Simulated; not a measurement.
Input of a run:

input

```
crystal:
  lattice:
    - [3.7679526, 0.0, 0.0]
    - [0.0, 3.7679526, 0.0]
    - [0.0, 0.0, 3.7679526]
  atoms:
    - { symbol: Si, position: [0.0, 0.0, 0.0] }
    - { symbol: Te, position: [0.5, 0.5, 0.5] }
hamiltonian:
  xc:
    exchange: hjs_pbesol
    correlation: pbesol
    exx: { coeff: 0.25, omega: 0.207 }
  pseudopotentials: { kind: paw }
kpoints:
  mp_grid: { grid: [4, 4, 4] }
scf:
  occupations: { method: fermi_dirac, width: 0.05 }
output:
  forces: true
  stress: true
  eigenvalues: true
relax:
  f_tol: 0.01
  max_steps: 40
  cell: { stress_tol: 0.05 }
```

Estimate the band gap on the k mesh.

none (metal or under the smearing width).

What does it give for the space group after relaxing (to 0.05 Å)?

Pm-3m (No. 221).

The path:
| step | energy change (eV) | largest force (eV/Å) | volume (Å³) |
| --- | --- | --- | --- |
| 1 | 0.0000 | 0.0000 | 53.50 |
| 2 | -0.2966 | 0.0000 | 46.05 |
| 3 | -0.3101 | 0.0000 | 41.57 |
| 4 | -0.3300 | 0.0000 | 43.64 |
| 5 | -0.3302 | 0.0000 | 43.45 |
| 6 | -0.3287 | 0.0000 | 43.45 |

Caveat: the k mesh is coarse (spacing up to 0.42 Å⁻¹), so the values aren't converged, least of all with exact exchange; the volume moved by over 15 %; the plane-wave basis is chosen anew once the cell has moved, so the energies of steps on either side of that aren't comparable; the PAW data sets come from PBE, with cores solved anew for the run's functional, which leaves a small shift of forces and pressure. Spin-orbit coupling is left out, which matters for the levels of Te.

Cost: a run of the HSEsol cell relaxation behind this (2 atoms in its input) took 61 s on 2 threads of Intel Xeon Platinum 8259CL (Skylake/Cascade Lake), with a peak memory of 0.81 GiB. The command was `dft run input.yaml --threads 2 --pin off --max-ram 5632MiB --backend cpu --events-out ev --progress --plain --runs-dir out`. The host was shared with other jobs. The program was a development build.
